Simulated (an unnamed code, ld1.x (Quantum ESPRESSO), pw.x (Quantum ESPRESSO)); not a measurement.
**Equation-of-state test of one TM potential (Cd (Z = 48))**

ld1.x (Quantum ESPRESSO) 7.5 input, shortened:

```
&input
   title='Cd', zed=48., rel=1, dft='PBE', iswitch=3,
   config='[Kr] 4d10 5s2 5p0'
 /
 &inputp
   pseudotype=2, tm=.true., lloc=0,
   nlcc=.true., rcore=1.15
 /
3
5P  2  1   0.00   0.00  2.70  2.70  0.0
4D  3  2  10.00   0.00  1.35  1.35  0.0
5S  1  0   2.00   0.00  2.25  2.25  0.0
 &test
   configts(1)='4d10 5s2 5p0'
 /
```

Atomic tests: cutoffs needed: 80 Ry and 140 Ry (the cutoffs (Ry, on a coarse ladder) from which the occupation-weighted sum of valence levels, in a spherical-Bessel basis at the reference potential, stays within 10 and 1 mRy of its value at 400 Ry); ghost test: no extra level below or beside the all-electron valence levels (p, d, s, f tested) (spherical-Bessel basis up to 400 Ry, 20 bohr box); largest excitation error: -231 meV (all-electron minus pseudo) for 4d9 5s0 5p0, out of 7 test configurations.

Crystal test: fcc Cd in pw.x 7.5, no spin, 13³ k-points, Fermi–Dirac smearing 0.01 Ry, cutoffs 170/680 Ry. The reference is all-electron LAPW (unnamed code) with the same functional, mesh and smearing; V0 and B0 come from Birch–Murnaghan fits to the pressures at five volumes. Errors are pseudo minus all-electron; Δ is the rms difference of the E(V) curves that follow from these fits, minima aligned, over ±6 % about the mean V0. Mesh and smearing are coarse, so the numbers serve the comparison and aren't converged zero-temperature values; the lattice is a test structure that the element need not adopt.

```csv
V (Å³/atom),P all-electron (GPa),P pseudo (GPa)
21.763,2.37,3.75
22.335,1.04,2.27
22.908,-0.07,1.03
23.481,-1.01,-0.03
24.053,-1.79,-0.91
```

All-electron: a0 = 4.506 Å (V0 = 22.87 Å³/atom), B0 = 41.2 GPa.

Pseudopotential: mean pressure error (GPa): +1.11; a0 (Å): 4.545; a0 error (%): +0.86; B0 error (%): -3.6; Δ (meV/atom): 5.3. This is a poor potential for the solid.

Question: At the middle volume, how do free energy and pressure move when the wave cutoff is lowered (ecutrho kept at four times it)?

Answer:

| cutoff (Ry) | shift of F (meV/atom) | shift of P (GPa) |
| --- | --- | --- |
| 76 | +161.0 | -9.49 |
| 102 | +20.6 | +0.09 |
| 136 | +6.0 | -0.23 |

The run at the middle volume (84 k-points, 8 iterations) took about 91 s on one core of a shared host (Neoverse-V1, 64 threads, 495 GiB, load 12).
